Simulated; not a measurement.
Here is an unrelaxed guess for TaAlS₂N.

```cif
data_structure
_symmetry_space_group_name_H-M 'P3m1'
_symmetry_Int_Tables_number 156
_cell_length_a 3.3732
_cell_length_b 3.3732
_cell_length_c 10.2863
_cell_angle_alpha 90.000
_cell_angle_beta 90.000
_cell_angle_gamma 120.000
_cell_volume 101.36
loop_
_atom_site_label
_atom_site_type_symbol
_atom_site_symmetry_multiplicity
_atom_site_Wyckoff_symbol
_atom_site_fract_x
_atom_site_fract_y
_atom_site_fract_z
_atom_site_occupancy
Ta1 Ta 1 a 0.00000 0.00000 0.49636 1
Al1 Al 1 a 0.00000 0.00000 0.00000 1
S1 S 1 c 0.66667 0.33333 0.64783 1
S2 S 1 c 0.66667 0.33333 0.34489 1
N1 N 1 c 0.66667 0.33333 0.01824 1
```

All numbers below come from an electronic-structure code, DFT PBE+D3(BJ), scalar-relativistic, plane waves, PAW. Cutoff 420 eV; k points 6×6×2 on the computed 5-atom cell (Γ-centred); Gaussian smearing, width 0.10 eV; no spin polarisation.

The zero of energy is the elements' standard structures at the same level (N₂ as a molecule); no fitted shifts are applied.

Q: What does a single point on this coarse mesh give?

A: The pressure is -10.0 GPa (the mean over three directions, positive in compression), the largest force is 1.06 eV/Å, and the energy is −0.84 eV/atom against the elements. The shortest distance is 1.96 Å.

Q: How much does it gain on relaxing, and where does it end?

A: Relaxing gains about 0.12 eV/atom (the start's value is from the coarse mesh, so the gain is rough) in 10 ionic steps and ends at −0.96 eV/atom on the finer mesh. The symmetry goes from P3m1 (No. 156) to P-6m2 (No. 187). The volume per atom shrinks by 12.6 %, from 20.3 to 17.7 Å³. The shortest distance goes from 1.96 Å (Al–N) to 1.85 Å (Al–N). Conventional cell: a = 3.208 Å, c = 9.941 Å. Ta is surrounded by 6 S at 2.45 Å; Al has 3 N at 1.85 Å; S is surrounded by 3 Ta at 2.45 Å; around N lie 3 Al at 1.85 Å.

The last run used a 12×12×4 mesh (in the run's order of axes) for its 5-atom cell and Gaussian smearing of 0.10 eV. These runs have no spin–orbit coupling, which can matter for Ta. An odd number of electrons in the primitive cell allows no gap without spin; a larger cell or a magnetic state could open one. The cell is a metal run without spin, though a test with spin on the coarse mesh kept 0.3 μB a cell, so a magnetic state probably lies lower. The relaxation can't lower the symmetry of the start. A structure relaxed within its symmetry needn't be a true minimum.

Wall-clock times with 5 atoms in the input, where recorded: PBE+D3(BJ) single point (3 runs), 10 to 31 s each; PBE+D3(BJ) cell relaxation (2 runs), 60 s to 1.9 min each. They ran on one thread of Intel Xeon at 2.5 GHz (Skylake/Cascade Lake). Launch command: `dft run input.yaml --threads 1 --pin off --max-ram 2560MiB --backend cpu --events-out ev --progress --plain --runs-dir out`. This isn't a like-for-like benchmark. The hosts were shared with other jobs. The program was a development build.
